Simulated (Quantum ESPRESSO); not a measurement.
A run of Quantum ESPRESSO 7.5 is set up as follows.

File pw.in:

```
&CONTROL
  calculation = 'scf'
  prefix = 'pwscf'
  outdir = './tmp'
  pseudo_dir = './pseudo'
  tprnfor = .true.
  tstress = .true.
  disk_io = 'nowf'
/
&SYSTEM
  ibrav = 0
  nat = 2
  ntyp = 2
  ecutwfc = 70
  nbnd = 15
  occupations = 'smearing'
  smearing = 'fd'
  degauss = 0.00367493
/
&ELECTRONS
  conv_thr = 4d-10
  electron_maxstep = 120
  mixing_beta = 0.5
/
ATOMIC_SPECIES
Ti    47.8670 Ti_ONCV_PBE-1.2.upf
Se    78.9710 Se_ONCV_PBE-1.2.upf
CELL_PARAMETERS angstrom
   0.0000000000    3.1030036500    3.1030036500
   3.1030036500    0.0000000000    3.1030036500
   3.1030036500    3.1030036500    0.0000000000
ATOMIC_POSITIONS crystal
Ti     0.0000000000    0.0000000000    0.0000000000
Se     0.2500000000    0.2500000000    0.2500000000
K_POINTS automatic
5 5 5 0 0 0
```

Potentials or basis: SG15 PBE 1.2.

The run is started by

```bash
$ OMP_NUM_THREADS=1 mpirun -n 2 pw.x -nk 2 -in pw.in > pw.out
```

(1) Estimate the band gap on the k mesh.

(2) Predict the pressure.

Results:

(1) none (metal or under the smearing width).

(2) -9.9 GPa.

Caveat: the k mesh is coarse.

The PBE single point behind this (2 atoms in its input) took 7.8 s on 2 MPI ranks of Arm Neoverse V1. The host was shared, so the time is rough.
